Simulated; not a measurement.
Level of theory: DFT PBE, scalar-relativistic, plane waves, PAW. Each cell gets a short relaxation within its symmetry: 420 eV, a coarse mesh through Γ, smearing of 0.15 eV, at most 16 steps to 0.08 eV/Å and 0.8 GPa. No spin polarisation. Energies are free energies per atom, good to about 0.1 eV/atom between metallic cells, end volumes are rough, and groups of ends are read at 0.1 Å.

Two unrelaxed guesses for BaHgI4:

A.

```
Ba Hg I
1.0
     5.50644    0.00000    0.00000
     0.00000    5.50644    0.00000
     0.00000    0.00000    7.75866
Ba Hg I
1 1 4
Direct
  0.00000 0.00000 0.50000
  0.00000 0.00000 0.00000
  0.00000 0.50000 0.73938
  0.50000 0.00000 0.73938
  0.00000 0.50000 0.26062
  0.50000 0.00000 0.26062
```

B.

```
Ba Hg I
1.0
     3.66176   -5.86263    0.00000
     3.66176    5.86263    0.00000
    -1.80705    0.00000    6.70713
Ba Hg I
1 1 4
Cartesian
  0.0000 0.0000 0.0000
  3.6618 0.0000 0.0000
  3.6618 -2.3735 0.0000
  3.6618 2.3735 0.0000
  -0.9035 0.0000 3.3536
  2.7582 0.0000 3.3536
```

Question: Which is lower as given, and which after relaxing?

Answer: As given, A is lower by 0.27 eV/atom. Relaxed, B is lower by 0.15 eV/atom, so the order turns round. A goes from P4/mmm at 39.2 Å³/atom to P4/mmm at 44.3 Å³/atom and gains 0.09 eV/atom. B goes from C2/m at 48.0 Å³/atom to Fmmm at 49.7 Å³/atom and gains 0.51 eV/atom. The closest pair in A goes from Ba–I at 3.32 Å to Hg–I at 3.46 Å. The closest pair in B goes from Hg–I at 2.37 Å to Hg–I at 2.70 Å. At the end: counting I atoms around Ba and Hg (those within 1.25 times the shortest such distance or 1.15 times the sum of covalent radii; the shortest distance is added where it is long for a bond), A has Ba 8, Hg 8 from 3.5 Å and B has Ba 6, Hg 2.

Spin–orbit coupling, which can matter for Hg and I, is left out.

Run times: of two of the runs behind this (PBE cell relaxation; inputs of 6 atoms), the shorter took 25 s of wall time and the longer 1.9 min, on one thread of Arm Neoverse V1. Launch command: `dft run input.yaml --threads 1 --pin off --max-ram 2560MiB --backend cpu --events-out ev --progress --plain --runs-dir out`. The hosts were shared with other jobs. The program was a development build.
